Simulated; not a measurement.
Band table of Ta (square monolayer)

```xyz
1
Lattice="2.5885 0.0000 0.0000 0.0000 2.5885 0.0000 0.0000 0.0000 16.0000" Properties=species:S:1:pos:R:3 pbc="T T T"
Ta    0.0000    0.0000    8.0000
```

The layer was relaxed from a prototype, whose stability wasn't tested.

Level of theory: DFT with PBE, with spin–orbit coupling, in the program; a Γ-centred 13×13×1 k mesh, Fermi–Dirac smearing of 0.03 eV, no spin polarisation. LAPW: all electrons, basis error target 1 meV/atom.

This run: spin-orbit coupling on.

Path points, in fractions of the reciprocal vectors: Γ (0.000, 0.000, 0.000), X (0.000, 0.500, 0.000), M (0.500, 0.500, 0.000). Levels in eV from the Fermi level; bands 25 to 50, counted from the lowest band of the run. The gap is zero.

```
# k(1/Å) point b25 b26 b27 b28 b29 b30 b31 b32 b33 b34 b35 b36 b37 b38 b39 b40 b41 b42 b43 b44 b45 b46 b47 b48 b49 b50
0.000 Γ -20.40 -20.40 -20.38 -20.38 -20.36 -20.36 -18.45 -18.45 -18.40 -18.40 -18.39 -18.39 -18.37 -18.37 -5.94 -5.94 -3.00 -3.00 -1.10 -1.10 0.38 0.38 4.39 4.39 4.56 4.56
0.303 - -20.41 -20.41 -20.38 -20.38 -20.36 -20.36 -18.44 -18.44 -18.40 -18.40 -18.39 -18.39 -18.37 -18.37 -5.34 -5.34 -2.45 -2.45 -0.79 -0.79 0.15 0.15 3.91 3.91 4.72 4.72
0.607 - -20.41 -20.41 -20.38 -20.38 -20.36 -20.36 -18.44 -18.44 -18.41 -18.41 -18.39 -18.39 -18.37 -18.37 -4.13 -4.13 -1.05 -1.05 -0.74 -0.74 0.36 0.36 3.97 3.97 4.64 4.64
0.910 - -20.41 -20.41 -20.38 -20.38 -20.37 -20.37 -18.44 -18.44 -18.42 -18.42 -18.40 -18.40 -18.36 -18.36 -3.07 -3.07 -1.86 -1.86 0.34 0.34 1.99 1.99 3.36 3.36 5.08 5.08
1.214 X -20.41 -20.41 -20.38 -20.38 -20.37 -20.37 -18.44 -18.44 -18.42 -18.42 -18.40 -18.40 -18.35 -18.35 -2.62 -2.62 -2.28 -2.28 1.24 1.24 2.10 2.10 2.88 2.88 5.48 5.48
1.517 - -20.41 -20.41 -20.38 -20.38 -20.37 -20.37 -18.43 -18.43 -18.42 -18.42 -18.40 -18.40 -18.36 -18.36 -2.06 -2.06 -1.52 -1.52 -0.02 -0.02 1.46 1.46 3.61 3.61 4.60 4.60
1.821 - -20.41 -20.41 -20.38 -20.38 -20.37 -20.37 -18.43 -18.43 -18.42 -18.42 -18.40 -18.40 -18.36 -18.36 -2.27 -2.27 -1.47 -1.47 1.40 1.40 1.48 1.48 2.19 2.19 6.20 6.20
2.124 - -20.41 -20.41 -20.37 -20.37 -20.37 -20.37 -18.43 -18.43 -18.42 -18.42 -18.39 -18.39 -18.37 -18.37 -3.79 -3.79 -0.79 -0.79 0.09 0.09 2.81 2.81 5.38 5.38 7.76 7.76
2.427 M -20.41 -20.41 -20.37 -20.37 -20.37 -20.37 -18.43 -18.43 -18.43 -18.43 -18.38 -18.38 -18.37 -18.37 -4.33 -4.33 -0.55 -0.55 -0.31 -0.31 3.18 3.18 7.58 7.58 9.12 9.12
2.856 - -20.41 -20.41 -20.37 -20.37 -20.37 -20.37 -18.43 -18.43 -18.42 -18.42 -18.39 -18.39 -18.37 -18.37 -3.32 -3.32 -0.63 -0.63 0.12 0.12 2.37 2.37 4.71 4.71 5.92 5.92
3.286 - -20.41 -20.41 -20.38 -20.38 -20.37 -20.37 -18.43 -18.43 -18.41 -18.41 -18.39 -18.39 -18.39 -18.39 -2.22 -2.22 -0.55 -0.55 0.80 0.80 0.96 0.96 1.69 1.69 2.72 2.72
3.715 - -20.41 -20.41 -20.38 -20.38 -20.36 -20.36 -18.44 -18.44 -18.40 -18.40 -18.39 -18.39 -18.38 -18.38 -4.68 -4.68 -1.93 -1.93 -0.52 -0.52 0.04 0.04 3.56 3.56 4.41 4.41
4.144 Γ -20.40 -20.40 -20.38 -20.38 -20.36 -20.36 -18.45 -18.45 -18.40 -18.40 -18.39 -18.39 -18.37 -18.37 -5.94 -5.94 -3.00 -3.00 -1.10 -1.10 0.38 0.38 4.39 4.39 4.56 4.56
```

Cost: the run behind this took 2 min of wall time on 2 threads of Arm Neoverse V2, with a peak memory of 0.84 GiB. Launch command: `dft run input.yaml --threads 2 --pin off --max-ram 4096MiB --backend cpu --events-out ev --progress --plain --runs-dir out`. The host was shared, so the time is rough. The program was a development build.
